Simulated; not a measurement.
**Trial structures of RbAg₄: starts and ends**

Theory: DFT PBE, scalar-relativistic, plane waves, PAW. All cells share a 420 eV cutoff and Γ-centred k meshes spaced about 0.3 Å⁻¹ or finer (0.25 for metals, 2π included). No spin polarisation in the final relaxations.

Each guess was relaxed in cell and atoms at zero pressure, within the symmetry of its start. Temperature and zero-point effects are left out. Coordination counts all near atoms (those within 1.25 times the shortest distance at each site; a plus sign parts nearer from farther groups; a slash parts the counts of unlike sites).

```tsv
guess	made from	start group	V start (Å³/atom)	end group	V end (Å³/atom)	coordination at the end	gap on mesh (eV)	E over the lowest end (meV/atom)
1	random cell	P-62m	27.5	P6/mmm	35.5	Rb 2, Ag 6/6+2	0	0
2	a cell proposed by chemical analogy	P6/mmm	24.5	?	?	?	?	?
3	random cell	Pmmm	28.2	Pmmm	24.2	Rb 2+12, Ag 7/8	0	50
4	SrAl4 type	I4/mmm	29.7	I4/mmm	26.2	Rb 16, Ag 5/4+4	0	41
5	random cell	P3m1	30.3	P-6m2	26.9	Rb 3+12, Ag 6/6+3	0	21
6	random cell	F-43m	27.7	F-43m	27.8	Rb 12, Ag 6+3	0	84
```

Guess 2 as it starts:

```
Rb Ag
1.0
     5.70000    0.00000    0.00000
    -2.85000    4.93634    0.00000
     0.00000    0.00000    8.70000
Rb Ag
2 8
Direct
  0.00000 0.00000 0.00000
  0.00000 0.00000 0.50000
  0.50000 0.50000 0.73000
  0.00000 0.50000 0.73000
  0.50000 0.00000 0.73000
  0.50000 0.50000 0.27000
  0.00000 0.50000 0.27000
  0.50000 0.00000 0.27000
  0.33333 0.66667 0.00000
  0.66667 0.33333 0.00000
```

**Question.** Predict the end of this guess and its energy over the lowest end.

**Answer.** It ends in space group P6/mmm (No. 191), with a = 5.724 Å, c = 9.999 Å, 28.4 Å³/atom and no gap. It lies 11 meV/atom over the lowest end, above guess 1 and below guess 5. Counting all near atoms, this end has Rb 12/6+12, Ag 6/6+6 and the lowest (guess 1) has Rb 2, Ag 6/6+2.

```yaml
crystal:
  lattice:
    - [5.72447, 0.00000, 0.00000]
    - [-2.86224, 4.95754, 0.00000]
    - [0.00000, 0.00000, 9.99902]
  atoms:
    - { symbol: Rb, position: [0.00000, 0.00000, 0.00000] }
    - { symbol: Rb, position: [0.00000, 0.00000, 0.50000] }
    - { symbol: Ag, position: [0.50000, 0.50000, 0.76493] }
    - { symbol: Ag, position: [0.00000, 0.50000, 0.76493] }
    - { symbol: Ag, position: [0.50000, 0.00000, 0.76493] }
    - { symbol: Ag, position: [0.50000, 0.50000, 0.23507] }
    - { symbol: Ag, position: [0.00000, 0.50000, 0.23507] }
    - { symbol: Ag, position: [0.50000, 0.00000, 0.23507] }
    - { symbol: Ag, position: [0.33333, 0.66667, 0.00000] }
    - { symbol: Ag, position: [0.66667, 0.33333, 0.00000] }
```

The zero of energy is the elements' standard structures at the same level; no fitted shifts are applied.

**Question.** Is the lowest end bound against the elements?

**Answer.** No: its formation energy is +0.10 eV/atom. It can't be a ground state, since the elements alone are lower.

For metals, differences of a few meV/atom aren't resolved. Cells relaxed within their symmetry can be saddle points; a later kick test found a lower structure for RbAg4 P6/mmm. A lower structure may well exist outside this small set. Some structure types and database cells were kept out of the candidates from the start, so a known form may be missing.

Timing: 12 of the runs behind this (PBE cell relaxation; inputs of 5 to 10 atoms) needed 25 s to 2.7 min of wall time each (median 57 s), on one thread of Intel Xeon Platinum 8259CL (Skylake/Cascade Lake). Launch command: `dft run input.yaml --threads 1 --pin off --max-ram 2560MiB --backend cpu --events-out ev --progress --plain --runs-dir out`. The hosts were shared with other jobs. The program was a development build.
